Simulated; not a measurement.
# Calculated with an electronic-structure code: CaAgP, relaxation

Launch command:

```bash
dft run input.yaml --threads 2 --pin off --max-ram 3584MiB --backend cpu --events-out ev --progress --plain --runs-dir out
```

The input file (plane waves):

```yaml
crystal:
  lattice:
    - [7.022228, 0.0, 0.0]
    - [-3.511114, 6.081431, 0.0]
    - [0.0, 0.0, 4.162259]
  atoms:
    - { symbol: Ag, position: [0.2492, 0.0, 0.0] }
    - { symbol: Ag, position: [0.7508, 0.7508, 0.0] }
    - { symbol: Ag, position: [0.0, 0.2492, 0.0] }
    - { symbol: Ca, position: [0.5854, 0.0, 0.5] }
    - { symbol: Ca, position: [0.4146, 0.4146, 0.5] }
    - { symbol: Ca, position: [0.0, 0.5854, 0.5] }
    - { symbol: P, position: [0.3333, 0.6667, 0.0] }
    - { symbol: P, position: [0.6667, 0.3333, 0.0] }
    - { symbol: P, position: [0.0, 0.0, 0.5] }
  symmetry: { tolerance: 0.0003 }
kpoints:
  mp_grid: { grid: [4, 4, 6], shift: [0, 0, 0] }
magnetization:
  spin_polarized: false
scf:
  occupations: { method: fermi_dirac, width: 0.0169 }
  lower_state_search: "off"
hamiltonian:
  pseudopotentials: { kind: paw }
  xc: r2scan
basis:
  ecutwfc: 500
  fft_grid_basis: typed
relax:
  max_steps: 40
  cell: { p_target: 0.0 }
output:
  forces: true
  stress: true
  eigenvalues: true
  bader: true
  populations: true
  elf: true
  write_potential: true
  volumetric_format: npy
  dos:
    e_range: [-12, 8]
    de: 0.05
    projected: { site_lists: { Ag: [Ag], Ca: [Ca], P: [P] } }
  write_density: true
checkpoint:
  read: saved_state
```

Origin of the cell: a known structure type with other elements, at an estimated volume, so it need not be a known compound.

The saved state is a converged single point of the same cell.

Steps («new basis» is an SCF on plane waves selected anew at the same cell):

| step | ΔF (meV/atom) | max force component (eV/Å) | P (GPa) | volume (Å³) | SCF iterations | step was |
| --- | --- | --- | --- | --- | --- | --- |
| 1 | 0.0 | 0.081 | 0.56 | 177.75 | 6 | accepted |
| 2 | -0.6 | 0.023 | -0.33 | 179.94 | 6 | accepted |
| 3 | -0.7 | 0.011 | -0.05 | 179.23 | 6 | accepted |
| 4 | -0.7 | 0.002 | 0.00 | 179.10 | 6 | accepted |
| 5 | -0.8 | 0.002 | 0.00 | 179.10 | 5 | new basis |

Step 1, with forces in eV/Å:

```xyz
9
Lattice="7.022 0.000 0.000 -3.511 6.081 0.000 0.000 0.000 4.162" Properties=species:S:1:pos:R:3:forces:R:3 pbc="T T T" step=1
Ag    1.750    0.000    0.000    0.081    0.000    0.000
Ag    2.636    4.566    0.000   -0.041   -0.071    0.000
Ag   -0.875    1.515    0.000   -0.041    0.071    0.000
Ca    4.111    0.000    2.081    0.059    0.000    0.000
Ca    1.456    2.521    2.081   -0.030   -0.051    0.000
Ca   -2.055    3.560    2.081   -0.030    0.051    0.000
P     0.000    4.054    0.000    0.000    0.000    0.000
P     3.511    2.027    0.000    0.000    0.000    0.000
P     0.000    0.000    2.081    0.000    0.000    0.000
```

Step 2, with forces in eV/Å:

```xyz
9
Lattice="7.042 0.000 0.000 -3.521 6.099 0.000 0.000 0.000 4.190" Properties=species:S:1:pos:R:3:forces:R:3 pbc="T T T" step=2
Ag    1.770    0.000    0.000    0.023    0.000    0.000
Ag    2.636    4.566    0.000   -0.011   -0.020    0.000
Ag   -0.885    1.533    0.000   -0.011    0.020    0.000
Ca    4.145    0.000    2.095   -0.018    0.000    0.000
Ca    1.449    2.509    2.095    0.009    0.016    0.000
Ca   -2.073    3.590    2.095    0.009   -0.016    0.000
P     0.000    4.066    0.000    0.000    0.000    0.000
P     3.521    2.033    0.000    0.000    0.000    0.000
P     0.000    0.000    2.095    0.000    0.000    0.000
```

Step 5, with forces in eV/Å:

```xyz
9
Lattice="7.030 0.000 0.000 -3.515 6.089 0.000 0.000 0.000 4.184" Properties=species:S:1:pos:R:3:forces:R:3 pbc="T T T" step=5
Ag    1.770    0.000    0.000    0.002    0.000    0.000
Ag    2.630    4.556    0.000   -0.001   -0.002    0.000
Ag   -0.885    1.533    0.000   -0.001    0.002    0.000
Ca    4.134    0.000    2.092    0.001    0.000    0.000
Ca    1.448    2.508    2.092    0.000   -0.001    0.000
Ca   -2.067    3.580    2.092    0.000    0.001    0.000
P     0.000    4.059    0.000    0.000    0.000    0.000
P     3.515    2.030    0.000    0.000    0.000    0.000
P     0.000    0.000    2.092    0.000    0.000    0.000
```

| Property | Result |
| --- | --- |
| Free energy lowered by | 0.8 meV/atom |
| Volume change | 0.76 % |
| Final pressure | 0.00 GPa |
| Relaxation steps listed | 5 |
| Formation energy (elements under the same functional, gases as molecules, uncorrected) | -0.875 eV/atom |

Caveats: the relaxation held the start's symmetry, so the end may be a saddle point.

The run took 120 s on 2 threads of Arm Neoverse V2 (shared host), peak memory 0.84 GiB, from a saved density.
